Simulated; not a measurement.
These are results of an electronic-structure code, DFT PBE, scalar-relativistic, plane waves, PAW, not measurements. All cells share a 420 eV cutoff and Γ-centred k meshes spaced at most about 0.3 Å⁻¹ (about 0.25 or finer for metals, 2π included). Spin is collinear in cells that carry moments; the others ran without spin or lost their moments.

Each guess is relaxed in cell and atoms at zero pressure, on a coarse mesh first where it starts far from rest and then on a converged one. The steps can't lower the symmetry of the start, but it can rise. Energies are static (0 K, no zero-point motion).

Two unrelaxed guesses for Sc3SbP2:

A.

```
Sc Sb P
1.0
     4.54957    0.00000    0.00000
    -2.27479    3.94005    0.00000
     0.00000    0.00000    8.39654
Sc Sb P
3 1 2
Direct
  0.33333 0.66667 0.00000
  0.00000 0.00000 0.25119
  0.00000 0.00000 0.74881
  0.66667 0.33333 0.00000
  0.66667 0.33333 0.50000
  0.00000 0.00000 0.50000
```

B.

```
Sc Sb P
1.0
     4.02104    0.00000    0.00000
     0.00000    4.02104    0.00000
     0.00000    0.00000    6.68874
Sc Sb P
3 1 2
Direct
  0.00000 0.00000 0.00000
  0.50000 0.00000 0.67563
  0.00000 0.50000 0.32437
  0.50000 0.50000 0.00000
  0.50000 0.00000 0.26714
  0.00000 0.50000 0.73286
```

Question: Which guess leads to the lower structure, and by how much?

Answer: B ends lower, by 1.06 eV/atom. A: P-6m2 at 25.1 Å³/atom → P-6m2 at 26.5 Å³/atom; B: P-4m2 at 18.0 Å³/atom → P-4m2 at 19.9 Å³/atom. Counting P or Sb atoms around Sc (for each partner element, those within 1.25 times its shortest distance or 1.15 times the sum of covalent radii, where it is the nearest in units of that sum or under 1.3; a plus sign parts groups by distance over the sum of covalent radii; a slash parts the counts of unlike sites), the end of A has Sc 3/1+3 and the end of B has Sc 7/4+4. End of A. Conventional cell: a = 4.572 Å, c = 8.778 Å. Around Sc on a site of symmetry -6m2 lie 3 Sb at 2.64 Å and 6 Sc at 3.26 Å; around Sb lie 3 Sc at 2.64 Å and 6 Sc at 3.26 Å; P on its first site has 3 P at 2.64 Å; 2 more sites not described. End of B. Conventional cell: a = 3.902 Å, c = 7.833 Å. Around Sc on a site of symmetry -4m2 lie 4 Sb at 2.76 Å, 4 P at 3.13 Å and 4 Sc at 3.39 Å; around Sb lie 4 Sc at 2.76 Å, 4 P at 3.13 Å and 4 Sc at 3.39 Å; P has 1 Sc at 2.60 Å, 4 Sc at 2.78 Å, 2 Sb at 3.13 Å and 2 Sc at 3.13 Å; 1 more site not described.

Ends held by symmetry can be saddle points. Neither end is the lowest form computed: that has space group R3m (No. 160) and lies 272 meV/atom below the better end. These runs have no spin–orbit coupling, which can matter for Sb. Another magnetic order may lie lower. Some types were kept out of the candidates beforehand, so the set may lack a known form.
